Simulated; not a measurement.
## Formation energy of CsCl-type YbZn

Level of theory: DFT, PBE, scalar-relativistic, no spin polarisation; plane waves to 420 eV with PAW datasets, Γ-centred 10×10×10 mesh, 0.05 eV Gaussian smearing. The datasets are the program's generated set soft_2.

The start was a prototype's sites filled with these elements; the Crystallography Open Database holds the compound in this structure.

Symmetry: Pm-3m, No. 221, cubic system. Conventional cell: a = 3.587 Å, b = 3.587 Å, c = 3.587 Å, α = 90.00°, β = 90.00°, γ = 90.00°. Around Yb (site symmetry m-3m) lie 8 Zn at 3.11 Å. Zn (site symmetry m-3m) has 8 Yb at 3.11 Å as nearest neighbours. (Shells end 15 % past the nearest neighbour.)

The elements were computed in their standard states with the same datasets, cutoff and functional. Total energies depend on the potentials used, so only differences within one code and one set of settings carry meaning.

Energy of the relaxed cell (2 atoms, smearing extrapolated to zero): -17114.700 eV. Elements, in eV/atom: Yb -13795.026, Zn -3319.033.

Question: What is the formation energy?

Answer: [-17114.700 − (1 × -13795.026 + 1 × -3319.033)] / 2 = -0.32 eV/atom, or -31 kJ per mole of atoms.

The value is for 0 K, without zero-point energy. A negative value shows stability against the elements alone, not against other compounds or structures.

Without a U the 4f levels of Yb lie too near the Fermi level, so their share of the states there, and what hangs on it, is overstated. No spin–orbit coupling, a notable omission for heavy elements. Spin polarisation wasn't allowed in this run, so with an open shell this may not be the ground state.

The PBE single point behind this (2 atoms in its input) took 12 s on 2 threads of Arm Neoverse V1, with a peak memory of 0.38 GiB. The command was `dft run input.yaml --threads 2 --pin off --max-ram 2662MiB --backend cpu --events-out ev --progress --plain --runs-dir out`. The host was shared, and the program was a development build.
